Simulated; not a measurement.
Input

```yaml
crystal:
  lattice:
    - [2.2588386216, 0.0, 0.0]
    - [0.0, 2.2588386216, 0.0]
    - [0.0, 0.0, 2.2588386216]
  atoms:
    - { symbol: Ni, position: [0.0, 0.0, 0.0] }
hamiltonian:
  xc: lda
  pseudopotentials:
    kind: paw
    paw:
      Ni: "pseudopotentials/Ni.paw"
basis:
  ecutwfc: 420
  fft_grid_basis: typed
kpoints:
  mp_grid: { grid: [23, 23, 23], shift: [0, 0, 0] }
magnetization:
  spin_polarized: false
scf:
  occupations: { method: fermi_dirac, width: 0.1 }
```

Terminal output

```
Warning: the record states the generating functional pbe (its physics header spells it `PBE`), which answers neither for hamiltonian.xc's functional nor for the lda family's — results may be inconsistent (PPs are generated against a specific XC)
Engine: dft, aarch64-unknown-linux-gnu
Pseudopotentials: kind: paw
Pseudopotential: Ni, paw, valence charge 18, recommended cutoff 420 eV (normal) 
Functional definition: SPW92
  exchange = slater_x
  correlation = pw_c
Crystal: 1 atoms, lattice volume = 11.525 Å³
Basis set: ecut = 420 eV, 251 PW (Γ)
Bands: 13, of which v1, the nominal top of the filled ones, is band 9 counted from 1 (8 counted from 0)
Symmetry: 48 space group operations
Space group: Pm-3m (ITA 221), of the structure as read, at distance tolerance 2.3e-5 Å
k-points: 364 of 12167
Non-local potential: Ni, projectors of the file, l = 0: 3, l = 1: 2, l = 2: 3, l = 3: 1
PAW form: soft (Blöchl's): semilocal exchange-correlation on the pseudo side does not see the compensation charge
PAW frozen core: Ni, regenerated for the run's functional, and the local potential with it (the file was generated under x = pbe(κ = 0.804, μ = 0.2195149727645171), c = pbe(β = 0.06672455060314922))
PAW one-centre angular grid: Ni, 590 points (default); XC on 64 Gauss nodes
Initial density: superposition of atomic densities (neutral atoms: chi_scale 0, normalization atom), corrected by the library's trained network
Initial wavefunctions: pseudopotential atomic-orbital guess
Functional: x = slater, c = lda
SCF iter   1: F=—  HF=-5772.642109 eV  |F-HF|=—  |Δ(HF+E_count)|=         —  Δρ=3.36e-2  dr2=6.26e-2  ethr=1.77e-3  ⟨swp⟩=5.4  Hψ=25369  notcnv=0
SCF iter   2: F=—  HF=-5772.631296 eV  |F-HF|=—  |Δ(HF+E_count)|=   1.08e-2  Δρ=1.32e-2  dr2=1.02e-2  ethr=3.48e-4  ⟨swp⟩=2.0  Hψ=8821  notcnv=0
SCF iter   3: F=—  HF=-5772.629554 eV  |F-HF|=—  |Δ(HF+E_count)|=   1.74e-3  Δρ=1.13e-3  dr2=7.28e-5  ethr=5.69e-5  ⟨swp⟩=1.3  Hψ=5128  notcnv=0
SCF iter   4: F=—  HF=-5772.629518 eV  |F-HF|=—  |Δ(HF+E_count)|=   3.57e-5  Δρ=1.25e-4  dr2=4.94e-7  ethr=4.05e-7  ⟨swp⟩=2.2  Hψ=7019  notcnv=0
SCF iter   5: F=—  HF=-5772.629518 eV  |F-HF|=—  |Δ(HF+E_count)|=   3.72e-7  Δρ=5.05e-5  dr2=1.63e-7  ethr=2.75e-9  ⟨swp⟩=2.1  Hψ=7641  notcnv=0
SCF iter   6: F=-5772.629518 eV  HF=-5772.629518 eV  |F-HF|=1.76e-9  |Δ(HF+E_count)|=   1.92e-8  Δρ=6.32e-6  dr2=2.46e-9  ethr=5.56e-10  ⟨swp⟩=2.2  Hψ=9818  notcnv=0
SCF 1 converged in 6 iterations: F = -5772.629518 eV  dr2 = 2.46e-9
SCF converged after 6 iterations
Free energy (F): -5772.629518 eV
Harris-Foulkes:  -5772.629518 eV  (|F-HF|=1.76e-9)
Internal energy: -5772.558481 eV  (E = F + TS)
E sigma→0 (E₀):  -5772.594000 eV
Entropy (-TS):   -0.071038 eV (-71.038 meV/atom)
Fermi energy:    16.397548 eV
--- Per-component energies (eV) ---
  E_band       = -309.343566
  E_kinetic    = 284.727624
  E_local      = -3641.967786  (includes V_loc(G=0)·N_el)
  E_nonlocal   = 641.369193
  E_hartree    = 1522.487988
  E_xc         = -84.324893
  E_vxc        = -109.157851  (∫ρ·V_xc dr)
  E_paw        = -1565.157918  (= ΣΔE_a)
  E_vpaw       = -529.287249  (= ΣTr[D̂ρ^β])
  E_aug_tail   = 0.000444  (compensation charges beyond the density's cutoff)
  E_ewald      = -2930.127254
  E_core_change = 0.434120  (= ΣΔE_core)
  E_smearing   = -0.071038  (= −TS)
  E_closure    = 0.000000  (closes the sum)
  Σ components = -5772.629518   (vs F -5772.629518, Δ=0.00e0)
```

Command:

```sh
dft run input.yaml --threads 2 --pin off --max-ram 5120MiB --backend cpu --events-out ev --progress --plain --runs-dir out
```

On 2 threads of Arm Neoverse V1 (shared host) this took about 3.5 s of wall time and 5 s of CPU time.
